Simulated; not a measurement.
## Guessed and relaxed cells of Na2In2Sn3

The cell of Na2In2Sn3 is invented: species swapped into a database cell of Bi2Pd3S2 (R-3m, No. 166), with In on the Bi sites, Sn on the Pd sites and Na on the S sites. Lengths were set from tabulated atomic sizes, so they are only a guess.

start.xyz

```xyz
7
Lattice="3.2493 1.8760 4.7114 -3.2493 1.8760 4.7114 0.0000 -3.7519 4.7114" Properties=species:S:1:pos:R:3 pbc="T T T"
Na    0.0000    0.0000   10.1746
Na    0.0000    0.0000    3.9596
In    0.0000    0.0000    0.0000
In    0.0000    0.0000    7.0671
Sn    1.6246    0.9380    2.3557
Sn   -1.6246    0.9380    2.3557
Sn    0.0000   -1.8760    2.3557
```

These are results of DFT PBE, scalar-relativistic, plane waves, PAW, not measurements. Cutoff 420 eV, Gaussian smearing, Γ-centred meshes. Cell and atoms relax first on a coarse mesh, the cell is then made exact in the group found at 0.06 to 0.08 Å, and last on a converged mesh; the steps can't lower the symmetry of their start. No spin polarisation.

end.xyz

```xyz
7
Lattice="3.2431 1.8724 5.7758 -3.2431 1.8724 5.7758 0.0000 -3.7448 5.7758" Properties=species:S:1:pos:R:3 pbc="T T T"
Na    0.0000    0.0000   11.7474
Na    0.0000    0.0000    5.5800
In    0.0000    0.0000    0.0000
In    0.0000    0.0000    8.6637
Sn    1.6215    0.9362    2.8879
Sn   -1.6215    0.9362    2.8879
Sn    0.0000   -1.8724    2.8879
```

The symmetry stays R-3m (No. 166). The volume per atom grows by 22.1 %, from 24.6 to 30.1 Å³. The shortest distance goes from 2.47 Å (Na–Sn) to 3.08 Å (Na–In). The ratio c/a of the conventional cell changes by a factor of 1.23.

```json
{
  "Volume per atom": "30.06 Å³",
  "Density": "4.99 g/cm³",
  "Formation energy": "+0.02 eV/atom",
  "Gap on the 6×6×6 mesh of the 7-atom cell": "0 eV (a metal)"
}
```

The zero of energy is the elements' standard structures at the same level; no fitted shifts are applied. The references include grey tin. The formation energy is too near zero to say whether this cell lies below the elements.

The last run used Gaussian smearing of 0.10 eV. The k mesh leaves some 4 meV/atom of noise in the energy of each metallic cell. A structure relaxed within its symmetry needn't be a true minimum. Another cell of the same search, in P-4m2, lies 80 meV/atom lower, so this cell isn't the stable form at this level.

Timing: 3 of the runs behind this (PBE cell relaxation; inputs of 7 atoms) took 42 s to 4.5 min of wall time each, on one thread of Arm Neoverse V1. Launch command: `dft run input.yaml --threads 1 --pin off --max-ram 2560MiB --backend cpu --events-out ev --progress --plain --runs-dir out`. The hosts were shared with other jobs. The program was a development build.
